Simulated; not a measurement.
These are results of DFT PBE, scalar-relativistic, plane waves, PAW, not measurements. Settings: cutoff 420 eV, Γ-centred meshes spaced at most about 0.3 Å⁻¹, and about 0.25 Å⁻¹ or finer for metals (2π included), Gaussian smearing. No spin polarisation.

These are static total energies at zero pressure.

Two forms of In3TeMo3 were relaxed alike.

A.

```
In Te Mo
1.0
     4.14884    2.39534    2.34452
    -4.14884    2.39534    2.34452
     0.00000   -4.79067    2.34452
In Te Mo
3 1 3
Cartesian
  -1.5779 0.9110 1.6595
  1.5779 0.9110 1.6595
  0.0000 -1.8220 1.6595
  0.0000 0.0000 5.6598
  -1.7027 -0.9830 3.6962
  0.0000 1.9661 3.6962
  1.7027 -0.9830 3.6962
```

B.

```
In Te Mo
1.0
     9.15258    0.00000    0.00000
    -4.57629    7.92637    0.00000
     0.00000    0.00000    4.50596
In Te Mo
6 2 6
Direct
  0.37418 0.97389 0.25000
  0.59971 0.62582 0.25000
  0.62582 0.02611 0.75000
  0.40029 0.37418 0.75000
  0.02611 0.40029 0.25000
  0.97389 0.59971 0.75000
  0.33333 0.66667 0.75000
  0.66667 0.33333 0.25000
  0.83875 0.00457 0.25000
  0.99543 0.83418 0.25000
  0.16582 0.16125 0.25000
  0.00457 0.16582 0.75000
  0.83418 0.83875 0.75000
  0.16125 0.99543 0.75000
```

Task: Which is lower in energy, and by how much?

Result: B is lower, by 85 meV/atom. A has space group R3m (No. 160), 20.0 Å³/atom and no gap on its mesh; B has space group P6_3/m (No. 176), 23.3 Å³/atom and no gap. Counting In or Mo atoms around Te (for each partner element, those within 1.25 times its shortest distance or 1.15 times the sum of covalent radii, where it is the nearest in units of that sum or under 1.3; a plus sign parts groups by distance over the sum of covalent radii), A has Te 9+3 and B has Te 3+6. The lower one is the more open, so pressure narrows the difference. Even the lower one lies +0.36 eV/atom against the reference forms of the elements (uncorrected), so neither is stable at this level. In A, In has 5 Mo at 2.78–2.92 Å, 1 Te at 3.05 Å, 2 In at 3.16 Å, 4 In at 3.50 Å and 1 Te at 3.54 Å; Te has 6 Mo at 2.78–2.85 Å, 3 In at 3.05 Å and 3 In at 3.54 Å; Mo is surrounded by 2 Te at 2.78–2.85 Å, 5 In at 2.78–2.92 Å and 6 Mo at 3.41–3.43 Å. In B, In is surrounded by 1 Te at 3.03 Å, 4 Mo at 3.04–3.14 Å, 2 In at 3.08 Å and 2 Te at 3.47 Å; Te is surrounded by 3 In at 3.03 Å and 6 In at 3.47 Å; Mo is surrounded by 6 Mo at 2.59–2.71 Å and 4 In at 3.04–3.14 Å. Both come from invented guesses.

Spin–orbit coupling, which can matter for Te, is left out. Cells relaxed within their symmetry can be saddle points.
